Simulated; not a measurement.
Input

```yaml
crystal:
  lattice:
    - [-1.563926193, 1.563926193, 1.563926193]
    - [1.563926193, -1.563926193, 1.563926193]
    - [1.563926193, 1.563926193, -1.563926193]
  atoms:
    - { symbol: Pd, position: [0.0, 0.0, 0.0] }
hamiltonian:
  xc: rpbe
  pseudopotentials:
    kind: paw
    paw:
      Pd: "pseudopotentials/Pd.paw"
basis:
  ecutwfc: 420
  fft_grid_basis: typed
kpoints:
  mp_grid: { grid: [16, 16, 16], shift: [0, 0, 0] }
magnetization:
  spin_polarized: false
scf:
  occupations: { method: fermi_dirac, width: 0.1 }
  lower_state_search: "off"
output:
  stress: true
```

and its output:

```
Engine: dft, x86_64-unknown-linux-gnu
Pseudopotentials: kind: paw
Pseudopotential: Pd, paw, valence charge 18, recommended cutoff 420 eV (normal) 
Functional definition: RPBE
  parameter kappa = 0.804
  parameter beta = 0.06672455060314922
  exchange = rpbe_x(kappa = kappa, mu = beta*pi^2/3)
  correlation = pbe_c(beta = beta)
Crystal: 1 atoms, lattice volume = 15.301 Å³
Basis set: ecut = 420 eV, 321 PW (Γ)
Bands: 13, of which v1, the nominal top of the filled ones, is band 9 counted from 1 (8 counted from 0)
Symmetry: 48 space group operations
Space group: Im-3m (ITA 229), of the structure as read, at distance tolerance 2.5e-5 Å
k-points: 145 of 4096
Non-local potential: Pd, projectors of the file, l = 0: 2, l = 1: 2, l = 2: 2, l = 3: 1
PAW form: soft (Blöchl's): semilocal exchange-correlation on the pseudo side does not see the compensation charge
PAW frozen core: Pd, regenerated for the run's functional, and the local potential with it (the file was generated under x = pbe(κ = 0.804, μ = 0.2195149727645171), c = pbe(β = 0.06672455060314922))
PAW one-centre angular grid: Pd, 590 points (default); XC on 64 Gauss nodes
Initial density: superposition of atomic densities (neutral atoms: chi_scale 0, normalization atom), corrected by the library's trained network
Initial wavefunctions: pseudopotential atomic-orbital guess
Functional: x = rpbe, c = pbe(β = 0.06672455060314922)
SCF iter   1: F=—  HF=-6980.544755 eV  |F-HF|=—  |Δ(HF+E_count)|=         —  Δρ=1.02e-2  dr2=1.22e-2  ethr=1.77e-3  ⟨swp⟩=5.0  Hψ=10828  notcnv=0
SCF iter   2: F=—  HF=-6980.542454 eV  |F-HF|=—  |Δ(HF+E_count)|=   2.30e-3  Δρ=5.11e-3  dr2=2.58e-3  ethr=6.80e-5  ⟨swp⟩=2.5  Hψ=4163  notcnv=0
SCF iter   3: F=—  HF=-6980.541739 eV  |F-HF|=—  |Δ(HF+E_count)|=   7.15e-4  Δρ=1.88e-3  dr2=1.02e-4  ethr=1.43e-5  ⟨swp⟩=2.1  Hψ=2651  notcnv=0
SCF iter   4: F=—  HF=-6980.541791 eV  |F-HF|=—  |Δ(HF+E_count)|=   5.15e-5  Δρ=1.43e-4  dr2=5.51e-7  ethr=5.68e-7  ⟨swp⟩=2.5  Hψ=2813  notcnv=0
SCF iter   5: F=—  HF=-6980.541791 eV  |F-HF|=—  |Δ(HF+E_count)|=   7.58e-7  Δρ=1.11e-5  dr2=7.26e-9  ethr=3.06e-9  ⟨swp⟩=2.1  Hψ=2848  notcnv=0
SCF iter   6: F=-6980.541791 eV  HF=-6980.541791 eV  |F-HF|=9.09e-13  |Δ(HF+E_count)|=   9.99e-9  Δρ=5.40e-7  dr2=1.96e-11  ethr=4.03e-11  ⟨swp⟩=2.0  Hψ=5737  notcnv=0
SCF 1 converged in 6 iterations: F = -6980.541791 eV  dr2 = 1.96e-11
SCF converged after 6 iterations
Free energy (F): -6980.541791 eV
Harris-Foulkes:  -6980.541791 eV  (|F-HF|=9.09e-13)
Internal energy: -6980.498925 eV  (E = F + TS)
E sigma→0 (E₀):  -6980.520358 eV
Entropy (-TS):   -0.042867 eV (-42.867 meV/atom)
Fermi energy:    18.984802 eV
--- Per-component energies (eV) ---
  E_band       = -148.703793
  E_kinetic    = 513.872770
  E_local      = -1801.171458  (includes V_loc(G=0)·N_el)
  E_nonlocal   = 216.554762
  E_hartree    = 731.315821
  E_xc         = -168.779546
  E_vxc        = -211.420721  (∫ρ·V_xc dr)
  E_paw        = -3758.053701  (= ΣΔE_a)
  E_vpaw       = -329.170825  (= ΣTr[D̂ρ^β])
  E_aug_tail   = 0.000241  (compensation charges beyond the density's cutoff)
  E_ewald      = -2714.128972
  E_core_change = -0.108841  (= ΣΔE_core)
  E_smearing   = -0.042867  (= −TS)
  E_closure    = -0.000000  (closes the sum)
  Σ components = -6980.541791   (vs F -6980.541791, Δ=0.00e0)
--- Stress (GPa, compression-positive) ---
        6.481531      -0.000000       0.000000
        0.000000       6.481531       0.000000
        0.000000       0.000000       6.481531
  P = ⅓ Tr σ = 6.4815 GPa (64.815 kbar)
```

Command:

```sh
dft run input.yaml --threads 2 --pin off --max-ram 5120MiB --backend cpu --events-out ev --progress --plain --runs-dir out
```

On 2 threads of Intel(R) Xeon(R) Platinum 8488C (Sapphire Rapids) (shared host) this took about 0.66 s of wall time and 1.1 s of CPU time.
